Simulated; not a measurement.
# Two runs on LaBi

The cell was built from the rocksalt type and relaxed in the same program, and has space group Fm-3m; it needn't be a known or the stable phase.

First run: DFT, PBE, PAW with the program's default frozen-core files, scalar-relativistic.

Command: `dft run input.yaml --threads 1 --pin off --max-ram 2048MiB --backend cpu --events-out ev --progress --plain --runs-dir out` The run took 12 s on 1 thread of Intel(R) Xeon(R) 6975P-C (Granite Rapids), with other jobs on the host, peak memory 0.55 GiB.

```yaml
crystal:
  lattice:
    - [0.0, 3.3297563112, 3.3297563112]
    - [3.3297563112, 0.0, 3.3297563112]
    - [3.3297563112, 3.3297563112, 0.0]
  atoms:
    - { symbol: La, position: [0.0, 0.0, 0.0] }
    - { symbol: Bi, position: [0.5, 0.5, 0.5] }
kpoints:
  mp_grid: { grid: [11, 11, 11] }
  band_path:
    path:
      - [0.0, 0.0, 0.0]
      - [0.5, 0.0, 0.5]
      - [0.625, 0.25, 0.625]
      - [0.375, 0.375, 0.75]
      - [0.0, 0.0, 0.0]
      - [0.5, 0.5, 0.5]
      - [0.5, 0.25, 0.75]
      - [0.5, 0.0, 0.5]
    npoints: 14
scf:
  occupations: { method: fermi_dirac, width: 0.05 }
hamiltonian:
  xc: pbe
  pseudopotentials: { kind: paw }
output:
  forces: true
  stress: true
  eigenvalues: true
  efg: { contact_densities: true }
  populations: true
  bader: true
  dos: { projected: true, de: 0.2, e_range: [-14, 8] }
  write_density: true
  write_potential: true
  elf: true
  volumetric_format: npy
```

Result: converged; pressure 0.02 GPa; no gap on the k mesh; 6 SCF iterations.

Spin–orbit coupling is left out, though it moves levels of the heavy atoms by tenths of an eV or more.

The input is then changed:

```diff
@@ -23,6 +23,6 @@
   occupations: { method: fermi_dirac, width: 0.05 }
 hamiltonian:
-  xc: pbe
-  pseudopotentials: { kind: paw }
+  xc: pbesol
+  pseudopotentials: { kind: paw, source: jth }
 output:
   forces: true
@@ -31,9 +31,3 @@
   efg: { contact_densities: true }
   populations: true
-  bader: true
-  dos: { projected: true, de: 0.2, e_range: [-14, 8] }
-  write_density: true
-  write_potential: true
-  elf: true
-  volumetric_format: npy
```

Predict the outcome of the changed run.

It was refused before any iteration. The program says:
```
Error: inconsistent input (hamiltonian.pseudopotentials.source, hamiltonian.xc, hamiltonian.pseudopotentials.xc_functional): this build's library has no table of `source: jth` for `kind: paw` and the PBEsol files: it has one for `kind: paw` and the PBE files, or for `kind: paw` and the LDA files. Leave `source` out
```
